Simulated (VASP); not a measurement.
# Si3H3C in VASP: further runs, part 2 of 3

VASP 6.6.1.

### 3 Phonons, PBE+D3(BJ)

POSCAR reads:

```
Si3H3C
1.0
    3.8402969300      0.0000000000      0.0000000000
   -1.9201484600      3.3257947000      0.0000000000
    0.0000000000      0.0000000000     23.6350759500
  Si              C               H
     6     2     6
Direct
     0.0000000000000000    0.0000000000000000    0.3511134321513633
     0.6666666699999979    0.3333333300000021    0.3843034226725152
     0.6666666699999979    0.3333333300000021    0.4835101021351334
     0.3333333300000021    0.6666666699999979    0.5164898978648667
     0.3333333300000021    0.6666666699999979    0.6156965773274848
     0.0000000000000000    0.0000000000000000    0.6488865678486367
     0.0000000000000000    0.0000000000000000    0.7296047679660236
     0.0000000000000000    0.0000000000000000    0.2703952320339765
     0.3074083014535955    0.1537041507267978    0.7462807993661957
     0.8462958492732020    0.1537041507267978    0.7462807993661957
     0.8462958492732020    0.6925916985464045    0.7462807993661957
     0.1537041507267978    0.3074083014535955    0.2537192006338042
     0.6925916985464045    0.8462958492732020    0.2537192006338042
     0.1537041507267978    0.8462958492732020    0.2537192006338042
```

INCAR.step1 reads:

```
ALGO = Fast
EDIFF = 1E-8
EDIFFG = -0.002
ENCUT = 600
GGA = PE
IBRION = 2
ISIF = 2
ISMEAR = -1
IVDW = 12
KPAR = 4
LASPH = True
LCHARG = False
LREAL = False
LWAVE = False
NELM = 80
NSW = 40
PREC = Accurate
SIGMA = 0.05
```

INCAR.step2 reads:

```
ALGO = Fast
EDIFF = 1E-8
ENCUT = 600
GGA = PE
IBRION = 6
ISIF = 2
ISMEAR = -1
IVDW = 12
KPAR = 4
LASPH = True
LCHARG = False
LREAL = False
LWAVE = False
NELM = 80
NFREE = 2
NSW = 1
POTIM = 0.015
PREC = Accurate
SIGMA = 0.05
```

KPOINTS reads:

```
k-points
0
Gamma
  6 6 1
```

Potentials or basis: VASP PAW PBE potentials, release 64 (Si, C, H).

The run is started by

```
$ cat potpaw_PBE.64/Si/POTCAR potpaw_PBE.64/C/POTCAR potpaw_PBE.64/H/POTCAR > POTCAR
$ cp INCAR.step1 INCAR
$ mpirun -np 4 vasp_std > vasp.out
$ cp CONTCAR POSCAR
$ cp INCAR.step2 INCAR
$ mpirun -np 4 vasp_std > vasp.out
```

OUTCAR:

```text
EDIFF = 1E-8
   ENCUT = 600
   GGA = PE
   IBRION = 6
   ISIF = 2
   ISMEAR = -1
   IVDW = 12
   LASPH = True
   LREAL = False
   NELM = 80
   NFREE = 2
   NSW = 1
   POTIM = 0.015
   PREC = Accurate
 IVDW          = 12

 ion  position               nearest neighbor table
   1  0.000  0.000  0.351-   8 1.91   2 2.35   2 2.35   2 2.35
   2  0.667  0.333  0.384-   3 2.34   1 2.35   1 2.35   1 2.35
   3  0.667  0.333  0.484-   2 2.34   4 2.35   4 2.35   4 2.35
   4  0.333  0.667  0.516-   5 2.34   3 2.35   3 2.35   3 2.35
   5  0.333  0.667  0.616-   4 2.34   6 2.35   6 2.35   6 2.35
   6  0.000  0.000  0.649-   7 1.91   5 2.35   5 2.35   5 2.35
   7  0.000  0.000  0.730-  10 1.10  11 1.10   9 1.10   6 1.91
   8  0.000  0.000  0.270-  14 1.10  12 1.10  13 1.10   1 1.91
   9  0.307  0.154  0.746-   7 1.10
  10  0.846  0.154  0.746-   7 1.10
  11  0.846  0.693  0.746-   7 1.10
[... 483 lines left out ...]
      5      -9.0505      2.00000
      6      -5.5354      2.00000
[... 424 lines left out ...]
  FREE ENERGIE OF THE ION-ELECTRON SYSTEM (eV)
  ---------------------------------------------------
  free  energy   TOTEN  =       -74.7562618195 eV

  energy  without entropy=      -74.7562562250  energy(sigma->0) =      -74.75625902

 INTERNAL STRAIN TENSORS FROM DISPLACED ATOMS
 ============================================

 INTERNAL STRAIN TENSOR FOR ION    1 for displacements in x,y,z  (eV/Angst):
          X           Y           Z          XY          YZ          ZX
  --------------------------------------------------------------------------------
  x     0.00000    -0.00000     0.00000     7.90014     0.00000     3.73414
  y     7.90014    -7.90014    -0.00000    -0.00000     3.73414     0.00000
  z     6.06629     6.06629   -20.94806     0.00000    -0.00000    -0.00000
[... 8 lines left out ...]
 INTERNAL STRAIN TENSOR FOR ION   14 for displacements in x,y,z  (eV/Angst):
          X           Y           Z          XY          YZ          ZX
  --------------------------------------------------------------------------------
  x   -20.45537    -4.35648    -2.55820    10.20443    -3.57232     7.83139
  y     8.07230     6.25283     1.47698    -8.04944     3.70644    -3.57232
  z     6.13110     1.96817     5.13687    -3.60520     3.84940    -6.66735

 Eigenvectors and eigenvalues of the dynamical matrix
   1 f  =   92.453361 THz   580.901598 2PiTHz 3083.912162 cm-1   382.356205 meV
   2 f  =   92.453361 THz   580.901597 2PiTHz 3083.912160 cm-1   382.356205 meV
   3 f  =   92.452722 THz   580.897582 2PiTHz 3083.890844 cm-1   382.353562 meV
   4 f  =   92.452722 THz   580.897582 2PiTHz 3083.890842 cm-1   382.353562 meV
   5 f  =   90.255579 THz   567.092528 2PiTHz 3010.602058 cm-1   373.266915 meV
   6 f  =   90.241932 THz   567.006779 2PiTHz 3010.146829 cm-1   373.210473 meV
[... 29 lines left out ...]
  36 f  =    1.988954 THz    12.496967 2PiTHz   66.344365 cm-1     8.225649 meV
  37 f  =    1.988954 THz    12.496967 2PiTHz   66.344365 cm-1     8.225649 meV
  38 f/i=    0.000910 THz     0.005718 2PiTHz    0.030354 cm-1     0.003763 meV
  39 f/i=    0.006127 THz     0.038499 2PiTHz    0.204383 cm-1     0.025340 meV
  40 f/i=    0.006127 THz     0.038499 2PiTHz    0.204383 cm-1     0.025340 meV
  41 f/i=    6.470077 THz    40.652695 2PiTHz  215.818552 cm-1    26.758078 meV
  42 f/i=    6.470603 THz    40.656000 2PiTHz  215.836094 cm-1    26.760253 meV

 ELASTIC MODULI CONTR FROM IONIC RELAXATION (kBar)
 Direction    XX          YY          ZZ          XY          YZ          ZX
 --------------------------------------------------------------------------------
 XX        -518.4356    -54.3840   -123.4559     -0.0000   -171.2339     -0.0000
 YY         -54.3840   -518.4356   -123.4559     -0.0000    171.2339      0.0000
 ZZ        -123.4559   -123.4559  -1415.7244     -0.0000     -0.0000     -0.0000
 XY          -0.0000     -0.0000     -0.0000   -232.0258      0.0000   -171.2339
 YZ        -171.2339    171.2339     -0.0000      0.0000   -402.7491     -0.0000
 ZX          -0.0000      0.0000     -0.0000   -171.2339     -0.0000   -402.7489
 --------------------------------------------------------------------------------
```

Wall time 19 min (4 MPI ranks of Intel Xeon Platinum 8488C (Sapphire Rapids), shared host); peak memory 0.7 GiB.

What came out:

| Quantity | Value |
| --- | --- |
| Highest phonon frequency at Γ, LO-TO splitting left out | 3084 cm⁻¹ |
| Most unstable mode | 216i cm⁻¹ |
| Dispersion energy per atom | -0.147 eV |

Phonon frequencies in cm⁻¹ (negative: imaginary):
```csv
q point,frequencies
"(0.000, 0.000, 0.000)",-216 -216 0 0 0 66 66 99 99 112 112 113 113 140 272 365 468 490 490 492 492 505 505 506 671 672 731 731 734 734 1245 1246 1411 1411 1411 1411 3010 3011 3084 3084 3084 3084
```

Caveat: some modes are imaginary.

### 4 Phonons, LDA

POSCAR reads:

```
Si3H3C
1.0
    3.8402969300      0.0000000000      0.0000000000
   -1.9201484600      3.3257947000      0.0000000000
    0.0000000000      0.0000000000     23.6350759500
  Si              C               H
     6     2     6
Direct
     0.0000000000000000    0.0000000000000000    0.3522203949551111
     0.6666666699999979    0.3333333300000021    0.3848588933378864
     0.6666666699999979    0.3333333300000021    0.4837408672975784
     0.3333333300000021    0.6666666699999979    0.5162591327024214
     0.3333333300000021    0.6666666699999979    0.6151411066621137
     0.0000000000000000    0.0000000000000000    0.6477796050448886
     0.0000000000000000    0.0000000000000000    0.7276940613249379
     0.0000000000000000    0.0000000000000000    0.2723059386750621
     0.3093834182855223    0.1546917091427612    0.7444730710683908
     0.8453082908572388    0.1546917091427612    0.7444730710683908
     0.8453082908572388    0.6906165817144777    0.7444730710683908
     0.1546917091427612    0.3093834182855223    0.2555269289316091
     0.6906165817144777    0.8453082908572388    0.2555269289316091
     0.1546917091427611    0.8453082908572388    0.2555269289316091
```

INCAR.step1 reads:

```
SYSTEM = Si3H3C
  ALGO = Fast
  EDIFF = 1E-8
  EDIFFG = -0.002
  ENCUT = 600
  IBRION = 2
  ISIF = 2
  ISMEAR = -1
  KPAR = 4
  LASPH = .True.
  LCHARG = .False.
  LREAL = .False.
  LWAVE = .False.
  NELM = 60
  NSW = 40
  PREC = Accurate
  SIGMA = 0.05
```

INCAR.step2 reads:

```
SYSTEM = Si3H3C
  ALGO = Fast
  EDIFF = 1E-8
  ENCUT = 600
  IBRION = 8
  ISIF = 2
  ISMEAR = -1
  KPAR = 4
  LASPH = .True.
  LCHARG = .False.
  LREAL = .False.
  LWAVE = .False.
  NELM = 60
  NSW = 1
  PREC = Accurate
  SIGMA = 0.05
```

KPOINTS reads:

```
k-points
0
Gamma
  6 6 1
  0 0 0
```

Potentials or basis: VASP PAW LDA potentials, release 64 (Si, C, H).

The run is started by

```
$ cat potpaw_LDA.64/Si/POTCAR potpaw_LDA.64/C/POTCAR potpaw_LDA.64/H/POTCAR > POTCAR
$ cp INCAR.step1 INCAR
$ mpirun -np 4 vasp_std > vasp.out
$ cp CONTCAR POSCAR
$ cp INCAR.step2 INCAR
$ mpirun -np 4 vasp_std > vasp.out
```

OUTCAR:

```text
SYSTEM = Si3H3C
   EDIFF = 1E-8
   ENCUT = 600
   IBRION = 8
   ISIF = 2
   ISMEAR = -1
   LASPH = .True.
   LREAL = .False.
   NELM = 60
   NSW = 1
   PREC = Accurate

 ion  position               nearest neighbor table
   1  0.000  0.000  0.352-   8 1.89   2 2.35   2 2.35   2 2.35
   2  0.667  0.333  0.385-   3 2.34   1 2.35   1 2.35   1 2.35
[... 552 lines left out ...]
 14Z    -1.253590    0.723760    0.893580    0.098633   -0.056946    0.152497   -0.103320    0.059652    0.000164    0.018043   -0.010417   -0.010610   -0.020936    0.012088   -0.005734    0.005524   -0.003189    0.022003   -0.001076    0.000621   -0.007863   -8.379886    4.838129    6.247047    0.006265    0.004426   -0.002071   -0.008354    0.004823    0.002686   -0.000701   -0.007639   -0.002071    0.900840   -0.553565   -0.358042    0.929821   -0.503368   -0.358042    7.808737   -4.508376   -6.573543

 Eigenvectors and eigenvalues of the dynamical matrix
   1 f  =   91.006017 THz   571.807667 2PiTHz 3035.633962 cm-1   376.370474 meV
   2 f  =   91.006017 THz   571.807667 2PiTHz 3035.633960 cm-1   376.370473 meV
   3 f  =   90.987305 THz   571.690100 2PiTHz 3035.009818 cm-1   376.293090 meV
   4 f  =   90.987305 THz   571.690100 2PiTHz 3035.009816 cm-1   376.293090 meV
   5 f  =   88.438704 THz   555.676763 2PiTHz 2949.997614 cm-1   365.752925 meV
   6 f  =   88.344461 THz   555.084617 2PiTHz 2946.854006 cm-1   365.363167 meV
[... 29 lines left out ...]
  36 f  =    1.987805 THz    12.489750 2PiTHz   66.306053 cm-1     8.220899 meV
  37 f  =    1.987805 THz    12.489750 2PiTHz   66.306053 cm-1     8.220899 meV
  38 f/i=    0.001775 THz     0.011156 2PiTHz    0.059223 cm-1     0.007343 meV
  39 f/i=    0.010667 THz     0.067022 2PiTHz    0.355811 cm-1     0.044115 meV
  40 f/i=    0.010667 THz     0.067022 2PiTHz    0.355811 cm-1     0.044115 meV
  41 f/i=    5.298654 THz    33.292424 2PiTHz  176.744068 cm-1    21.913462 meV
  42 f/i=    5.299180 THz    33.295732 2PiTHz  176.761628 cm-1    21.915639 meV

 ELASTIC MODULI CONTR FROM IONIC RELAXATION (kBar)
 Direction    XX          YY          ZZ          XY          YZ          ZX
 --------------------------------------------------------------------------------
 XX        -510.1028    -69.9827   -142.1288     -0.0000   -155.6058     -0.0000
 YY         -69.9827   -510.1028   -142.1288     -0.0000    155.6058      0.0000
 ZZ        -142.1288   -142.1288  -1428.7192     -0.0000     -0.0000     -0.0000
 XY          -0.0000     -0.0000     -0.0000   -220.0601      0.0000   -163.0886
 YZ        -155.6058    155.6058     -0.0000      0.0000   -362.5342     -0.0000
 ZX          -0.0000      0.0000     -0.0000   -163.0886     -0.0000   -404.9281
 --------------------------------------------------------------------------------
```

OUTCAR.step1:

```text
SYSTEM = Si3H3C
   EDIFF = 1E-8
   EDIFFG = -0.002
   ENCUT = 600
   IBRION = 2
   ISIF = 2
   ISMEAR = -1
   LASPH = .True.
   LREAL = .False.
   NELM = 60
   NSW = 40
   PREC = Accurate
[... 464 lines left out ...]
 cond. band min:       1.5276911161   @ k =   0.5000   0.0000   0.0000
 fundamental gap:      0.8919924501
 Fermi energy:         1.0709447548

 k-point     1 :       0.0000    0.0000    0.0000
  band No.  band energies     occupation
      1     -13.0239      2.00000
      2     -13.0208      2.00000
      3     -10.8611      2.00000
      4      -9.9672      2.00000
      5      -9.1157      2.00000
      6      -5.6700      2.00000
[... 240 lines left out ...]
  FREE ENERGIE OF THE ION-ELECTRON SYSTEM (eV)
  ---------------------------------------------------
  free  energy   TOTEN  =       -77.8844072179 eV

  energy  without entropy=      -77.8843887994  energy(sigma->0) =      -77.88439801

 reached required accuracy - stopping structural energy minimisation
```

OSZICAR.step1:

```text
N       E                     dE             d eps       ncg     rms          rms(c)
DAV:   1     0.170032825215E+03    0.17003E+03   -0.15301E+04   378   0.123E+03
DAV:   2    -0.613483177701E+02   -0.23138E+03   -0.22501E+03   480   0.208E+02
DAV:   3    -0.840362466394E+02   -0.22688E+02   -0.22472E+02   492   0.682E+01
DAV:   4    -0.849767788910E+02   -0.94053E+00   -0.93831E+00   497   0.162E+01
[... 59 lines left out ...]
       N       E                     dE             d eps       ncg     rms          rms(c)
DAV:   1    -0.778844071730E+02   -0.16949E-05   -0.67352E-05   396   0.489E-02    0.181E-03
RMM:   2    -0.778844072095E+02   -0.36473E-07   -0.99864E-07   381   0.571E-03    0.109E-03
RMM:   3    -0.778844072149E+02   -0.53951E-08   -0.26221E-07   401   0.271E-03    0.508E-04
RMM:   4    -0.778844072179E+02   -0.30050E-08   -0.44777E-08   320   0.127E-03
   6 F= -.77884407E+02 E0= -.77884398E+02  d E =-.173758E-05
```

Wall time 15 min (4 MPI ranks of Intel Xeon Platinum 8375C at 2.90GHz (Ice Lake), shared host); peak memory 0.94 GiB.

What came out:

```yaml
Highest_phonon_frequency_at_Γ_LO-TO_splitting_left_out: 3036 cm⁻¹
Most_unstable_mode: 177i cm⁻¹
```

Phonon frequencies in cm⁻¹ (negative: imaginary):
```csv
q point,frequencies
"(0.000, 0.000, 0.000)",-177 -177 0 0 0 66 66 97 97 111 111 111 111 140 272 362 465 487 487 489 489 501 501 504 686 687 719 719 723 723 1215 1217 1363 1363 1364 1364 2947 2950 3035 3035 3036 3036
```

Caveat: some modes are imaginary.

(Continued in part 3 of 3.)
